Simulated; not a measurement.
In DyN (rock salt type) the Dy atom of the primitive cell, with all its periodic images, is moved by 0.02 Å along x.

```yaml
crystal:
  lattice:
    - [0.00000, 2.45250, 2.45250]
    - [2.45250, 0.00000, 2.45250]
    - [2.45250, 2.45250, 0.00000]
  atoms:
    - { symbol: Dy, position: [0.99592, 0.00408, 0.00408] }
    - { symbol: N, position: [0.50000, 0.50000, 0.50000] }
```
Lattice in Å, positions in fractions of it.

Theory: development build, PBE, plane waves, PAW datasets (generated hard set).

Cutoff 700 eV; k-mesh 8×8×8 Γ-centred; Fermi–Dirac smearing of 0.1 eV; no spin polarisation; no spin–orbit coupling.

Problem. What force results, and what does it mean for the zone-centre vibration?

Solution. The force on it along the displacement is -0.0452 eV/Å, a force constant of 2.26 eV/Å². The cell stands under a pressure of -3.5 GPa, which shifts the constant from its value at the relaxed volume. With the reduced mass of 12.90 u the zone-centre optical mode lies at 218 cm⁻¹ (6.54 THz) in this finite-step estimate.

```
atom  Fx (eV/Å)  Fy (eV/Å)  Fz (eV/Å)
 Dy1    -0.0452     0.0000     0.0000
  N2     0.0452     0.0000     0.0000
```

The k-mesh is modest, so these values aren't fully converged in k. The open f shell is treated without spin here, so this is a model state and not the ground state.
